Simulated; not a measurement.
# NaCu (P1): convergence with scf convergence dr2 threshold

Aim: find how far scf convergence dr2 threshold must go before the results for NaCu settle, at PBE. This setting moves, with any that are tied to it; all else stays.

All numbers are computed with an electronic-structure code; they aren't measurements. Logs are shortened: lines on timing, memory, paths and dates and some standing lists are left out, and cuts for length are marked.

**1. The cell of the first run**

The typed cell holds 2 atoms: a = 2.942 Å, b = 2.942 Å, c = 4.041 Å, α = 90.00°, β = 90.00°, γ = 90.00°.

The cell was built by a generator and needn't be a form met in nature.

The cell isn't the ideal one: atoms moved at random, drawn with an rms of 0.05 Å.

**2. With scf convergence dr2 threshold 0.01**

Input file input.yaml:

```yaml
crystal:
  lattice:
    - [2.94223675, 0.0, 0.0]
    - [0.0, 2.94223675, 0.0]
    - [0.0, 0.0, 4.04091276]
  atoms:
    - { symbol: Na, position: [-0.001628, 0.010307, -0.007106] }
    - { symbol: Cu, position: [0.496565, 0.496545, 0.499245] }
hamiltonian:
  xc: pbe
  pseudopotentials: { kind: nc }
kpoints:
  mp_grid: { grid: [7, 7, 5] }
scf:
  occupations: { method: fermi_dirac, width: 0.1 }
  convergence: { dr2_threshold: 0.01 }
output:
  forces: true
  stress: true
  eigenvalues: true
```

Potentials or basis: NC.

Command:

```bash
$ dft run input.yaml --threads 2 --pin off --max-ram 5632MiB --backend cpu --events-out ev --progress --plain --runs-dir out
```

The log of the run:

```text
Warning: scf.convergence.dr2_threshold = 1e-2 eV is looser than this run's default, which is 1e-7 eV or tighter. The error in the forces grows as the threshold's square root, so leave the key out unless less accurate forces are enough
Warning: output.stress: scf.convergence.dr2_threshold = 1e-2 eV is looser than the 2e-10 eV advised for a printed stress (1e-10 eV for each atom of the cell: 2). What an SCF threshold leaves in a stress goes as its square root, and in the free energy as the threshold itself, and one threshold admits the most on a small cell: of the crystals measured, under no hybrid functional and no lock of the moments, on runs that ended without the residual-converged pass, on stresses that held no estimate of that error, the worst erred by over 100 MPa in a component at 1e-7 eV an atom and by under 5 at 1e-10. Set scf.convergence.dr2_threshold to 2e-10 eV or tighter. The threshold is an SCF's pass mark: one that does not reach it within its budget of iterations ends unconverged, or closes short of it on a stop that the run arms, and scf.convergence.dr2_threshold's page says what that costs each kind of run
Warning: RAYON_NUM_THREADS=2 ignored (pool sized by the plan → 2); use --threads N
Engine: dft, aarch64-unknown-linux-gnu
Pseudopotentials: kind: nc
Pseudopotential: Na, nc, valence charge 9, recommended cutoff 1197.300995 eV (normal), Na.nc.paw
Pseudopotential: Cu, nc, valence charge 19, recommended cutoff 1251.723767 eV (normal), Cu.nc.paw
Functional definition: PBE
  parameter kappa = 0.804
  parameter beta = 0.06672455060314922
  exchange = pbe_x(kappa = kappa, mu = beta*pi^2/3)
  correlation = pbe_c(beta = beta)
Crystal: 2 atoms, lattice volume = 34.981 Å³
Basis set: ecut = 1251.723767 eV, 3519 PW (Γ), exchange–correlation on 72×72×96 points (8 copies of the dense FFT grid, shifted against one another)
Bands: 18, of which v1, the nominal top of the filled ones, is band 14 counted from 1 (13 counted from 0)
Symmetry: 1 space group operations
Space group: P1 (ITA 1), of the structure as read, at distance tolerance 3.3e-5 Å
k-points: 123 of 245 (time reversal used)
Non-local potential: Na, projectors of the file, l = 0: 2, l = 1: 2
Non-local potential: Cu, projectors of the file, l = 0: 2, l = 1: 2, l = 2: 2, l = 3: 1
Initial density: superposition of atomic densities (chi_scale 0.1, normalization cell, long waves kept (reshape's long-wave potential 0.00 eV rms))
Initial wavefunctions: pseudopotential atomic-orbital guess
Functional: x = pbe(κ = 0.804, μ = 0.2195149727645171), c = pbe(β = 0.06672455060314922)
SCF iter   1: F=—  HF=-6410.707679 eV  |F-HF|=—  |Δ(HF+E_count)|=         —  Δρ=3.29e-1  dr2=3.41e1  ethr=3.10e-3  ⟨swp⟩=5.3  Hψ=10415  notcnv=0
preconditioner: auto → none  [metal: Δε(μ)=0.042 eV  Ē_g=6.305 eV  σ=0.100 eV  W_gap=0.10  n_scr=6 (ndim 8)  ℏωp=21.7 eV  f_vac=0.000  D(μ)=2.81/eV (n_scr^D=36)  sad-step TF]
SCF iter   2: F=—  HF=-6408.871136 eV  |F-HF|=—  |Δ(HF+E_count)|=    1.84e0  Δρ=2.08e-1  dr2=7.34e0  ethr=3.10e-3  ⟨swp⟩=3.7  Hψ=6209  notcnv=0
SCF iter   3: F=—  HF=-6407.084322 eV  |F-HF|=—  |Δ(HF+E_count)|=    1.79e0  Δρ=7.23e-2  dr2=1.06e0  ethr=3.10e-3  ⟨swp⟩=3.0  Hψ=5728  notcnv=0
SCF iter   4: F=—  HF=-6406.846673 eV  |F-HF|=—  |Δ(HF+E_count)|=   2.38e-1  Δρ=1.16e-2  dr2=3.15e-2  ethr=3.10e-3  ⟨swp⟩=2.3  Hψ=4119  notcnv=0
SCF iter   5: F=-6406.840412 eV  HF=-6406.841749 eV  |F-HF|=1.34e-3  |Δ(HF+E_count)|=   4.92e-3  Δρ=2.29e-3  dr2=1.50e-3  ethr=3.57e-5  ⟨swp⟩=7.3  Hψ=12921  notcnv=0
SCF 1 converged in 5 iterations: F = -6406.840412 eV  dr2 = 1.50e-3
SCF converged after 5 iterations
Free energy (F): -6406.840412 eV
Harris-Foulkes:  -6406.841749 eV  (|F-HF|=1.34e-3)
Internal energy: -6406.822138 eV  (E = F + TS)
E sigma→0 (E₀):  -6406.831275 eV
Entropy (-TS):   -0.018274 eV (-9.137 meV/atom)
Fermi energy:    8.144937 eV
--- Per-component energies (eV) ---
  E_band       = -690.852285
  E_kinetic    = 3131.912231
  E_local      = -6554.407534  (includes V_loc(G=0)·N_el)
  E_nonlocal   = -1269.045263
  E_hartree    = 2448.442091
  E_xc         = -822.153990
  E_vxc        = -899.359148  (∫ρ·V_xc dr)
  E_ewald      = -3341.569673
  E_smearing   = -0.018274  (= −TS)
  E_closure    = -0.000000  (closes the sum)
  Σ components = -6406.840412   (vs F -6406.840412, Δ=0.00e0)
--- Forces (eV/Å), atoms counted from 1 ---
  atom   1  Na    -0.00866492    -0.06666184     0.08234339
  atom   2  Cu     0.00888434     0.06746258    -0.07573258
  max |Σ_I F_I| component: 6.61e-3 eV/Å
--- Stress (GPa, compression-positive) ---
        1.746767       0.002536      -0.004053
        0.002536       1.716360      -0.030768
       -0.004053      -0.030768       5.447949
  P = ⅓ Tr σ = 2.9704 GPa (29.704 kbar)
--- Band table (eV; the first three rows and the last of 123) ---
  k-point 0: bands = ["-103.9871", "-61.4057", "-61.3422", "-61.3421", "-43.9621", "-15.8805", "-15.8576", "-15.8576", "2.0879", "5.3013", "5.3066", "6.0549", "6.0553", "6.3121", "10.9150", "13.4173", "18.8742", "18.9020"]
  k-point 1: bands = ["-103.9871", "-61.4057", "-61.3422", "-61.3421", "-43.9620", "-15.8860", "-15.8575", "-15.8575", "2.4371", "5.3144", "5.3303", "6.0473", "6.0476", "6.3127", "8.7532", "16.1324", "19.1094", "19.1346"]
  k-point 2: bands = ["-103.9871", "-61.4057", "-61.3422", "-61.3421", "-43.9618", "-15.8947", "-15.8574", "-15.8573", "3.2764", "5.3271", "5.4601", "6.0351", "6.0352", "6.3137", "6.4705", "19.6093", "19.6182", "19.8211"]
  k-point 122: bands = ["-103.9865", "-61.4048", "-61.3513", "-61.3432", "-43.9450", "-16.0360", "-15.8752", "-15.8564", "5.1608", "5.4818", "5.6633", "5.7989", "5.9882", "6.8893", "9.1593", "11.8521", "15.5780", "18.4364"]
```

Wall time 16 s (2 threads of Arm Neoverse V2, shared host); peak memory 0.51 GiB.

What came out:

* Free energy: -6406.8404 eV
* Pressure: 3.0 GPa
* Largest force: 0.106 eV/Å
* Band gap on the k mesh: none (metal or under the smearing width)

**3. With scf convergence dr2 threshold 0.001**

input.yaml: that of step 2 with these lines changed.

```diff
@@ -15,3 +15,3 @@
   occupations: { method: fermi_dirac, width: 0.1 }
-  convergence: { dr2_threshold: 0.01 }
+  convergence: { dr2_threshold: 0.001 }
 output:
```

Potentials or basis: NC.

Command:

```bash
$ dft run input.yaml --threads 2 --pin off --max-ram 5632MiB --backend cpu --events-out ev --progress --plain --runs-dir out
```

It took 16 s on 2 threads of Arm Neoverse V2, shared host; peak memory 0.51 GiB.

What came out:

```
Free energy            : -6406.8413 eV
Pressure               : 3.0 GPa
Largest force          : 0.108 eV/Å
Band gap on the k mesh : none (metal or under the smearing width)
```

**4. With scf convergence dr2 threshold 0.0001**

input.yaml: that of step 3 with these lines changed.

```diff
@@ -15,3 +15,3 @@
   occupations: { method: fermi_dirac, width: 0.1 }
-  convergence: { dr2_threshold: 0.001 }
+  convergence: { dr2_threshold: 0.0001 }
 output:
```

Command:

```bash
$ dft run input.yaml --threads 2 --pin off --max-ram 5632MiB --backend cpu --events-out ev --progress --plain --runs-dir out
```

It took 16 s on 2 threads of Arm Neoverse V2, shared host; peak memory 0.51 GiB.

Results:

| Property | Result |
| --- | --- |
| Free energy | -6406.8414 eV |
| Pressure | 2.9 GPa |
| Largest force | 0.106 eV/Å |
| Band gap on the k mesh | none (metal or under the smearing width) |

**5. With scf convergence dr2 threshold 1e-05**

input.yaml: that of step 4 with these lines changed.

```diff
@@ -15,3 +15,3 @@
   occupations: { method: fermi_dirac, width: 0.1 }
-  convergence: { dr2_threshold: 0.0001 }
+  convergence: { dr2_threshold: 1.0e-05 }
 output:
```

Command:

```bash
$ dft run input.yaml --threads 2 --pin off --max-ram 5632MiB --backend cpu --events-out ev --progress --plain --runs-dir out
```

It took 16 s on 2 threads of Arm Neoverse V2, shared host; peak memory 0.51 GiB.

Results:

```
Free energy            : -6406.8414 eV
Pressure               : 2.9 GPa
Largest force          : 0.105 eV/Å
Band gap on the k mesh : none (metal or under the smearing width)
```

**6. With scf convergence dr2 threshold 1e-06**

input.yaml: that of step 5 with these lines changed.

```diff
@@ -15,3 +15,3 @@
   occupations: { method: fermi_dirac, width: 0.1 }
-  convergence: { dr2_threshold: 1.0e-05 }
+  convergence: { dr2_threshold: 1.0e-06 }
 output:
```

Potentials or basis: NC.

Command:

```bash
$ dft run input.yaml --threads 2 --pin off --max-ram 5632MiB --backend cpu --events-out ev --progress --plain --runs-dir out
```

Run time: 16 s. Hardware: 2 threads of Arm Neoverse V2, shared host; peak memory 0.51 GiB.

Results (log left out):

```yaml
Free_energy: -6406.8414 eV
Pressure: 2.9 GPa
Largest_force: 0.105 eV/Å
Band_gap_on_the_k_mesh: none (metal or under the smearing width)
```

**7. With scf convergence dr2 threshold 1e-07**

input.yaml: that of step 6 with these lines changed.

```diff
@@ -15,3 +15,3 @@
   occupations: { method: fermi_dirac, width: 0.1 }
-  convergence: { dr2_threshold: 1.0e-06 }
+  convergence: { dr2_threshold: 1.0e-07 }
 output:
```

Command:

```bash
$ dft run input.yaml --threads 2 --pin off --max-ram 5632MiB --backend cpu --events-out ev --progress --plain --runs-dir out
```

Wall time 15 s (2 threads of Arm Neoverse V2, shared host); peak memory 0.51 GiB.

It converged, with:

| Property | Result |
| --- | --- |
| Free energy | -6406.8414 eV |
| Pressure | 2.9 GPa |
| Largest force | 0.105 eV/Å |
| Band gap on the k mesh | none (metal or under the smearing width) |

**8. With scf convergence dr2 threshold 1e-09**

input.yaml: that of step 7 with these lines changed.

```diff
@@ -15,3 +15,3 @@
   occupations: { method: fermi_dirac, width: 0.1 }
-  convergence: { dr2_threshold: 1.0e-07 }
+  convergence: { dr2_threshold: 1.0e-09 }
 output:
```

Command:

```bash
$ dft run input.yaml --threads 2 --pin off --max-ram 5632MiB --backend cpu --events-out ev --progress --plain --runs-dir out
```

It took 19 s on 2 threads of Arm Neoverse V2, shared host; peak memory 0.51 GiB.

Results (log left out):

```
Free energy            : -6406.8414 eV
Pressure               : 2.9 GPa
Largest force          : 0.105 eV/Å
Band gap on the k mesh : none (metal or under the smearing width)
```

**9. With scf convergence dr2 threshold 1e-11**

input.yaml: that of step 8 with these lines changed.

```diff
@@ -15,3 +15,3 @@
   occupations: { method: fermi_dirac, width: 0.1 }
-  convergence: { dr2_threshold: 1.0e-09 }
+  convergence: { dr2_threshold: 1.0e-11 }
 output:
```

Potentials or basis: NC.

Command:

```bash
$ dft run input.yaml --threads 2 --pin off --max-ram 5632MiB --backend cpu --events-out ev --progress --plain --runs-dir out
```

It took 18 s on 2 threads of Arm Neoverse V2, shared host; peak memory 0.51 GiB.

The run converged. Its results:

* Free energy: -6406.8414 eV
* Pressure: 2.9 GPa
* Largest force: 0.105 eV/Å
* Band gap on the k mesh: none (metal or under the smearing width)

**10. Summary**

| scf convergence dr2 threshold | energy less the tightest run, at zero smearing (meV/atom) | largest force (eV/Å) | SCF cycles | CPU time (s) | peak memory (GiB) |
| --- | --- | --- | --- | --- | --- |
| 0.01 | 0.54 | 0.106 | 5 | 31 | 0.51 |
| 0.001 | 0.06 | 0.108 | 6 | 31 | 0.51 |
| 0.0001 | 0.01 | 0.106 | 7 | 32 | 0.51 |
| 1e-05 | 0.00 | 0.105 | 8 | 32 | 0.51 |
| 1e-06 | 0.00 | 0.105 | 9 | 33 | 0.51 |
| 1e-07 | 0.00 | 0.105 | 10 | 31 | 0.51 |
| 1e-09 | 0.00 | 0.105 | 11 | 38 | 0.51 |
| 1e-11 | 0.00 | 0.105 | 12 | 36 | 0.51 |

Against the tightest run, the energy stays within 1 meV/atom from 0.01 on; the largest force stays within 0.005 eV/Å from 0.01 on. The tightest run that finished is the yardstick and may itself not be fully converged.
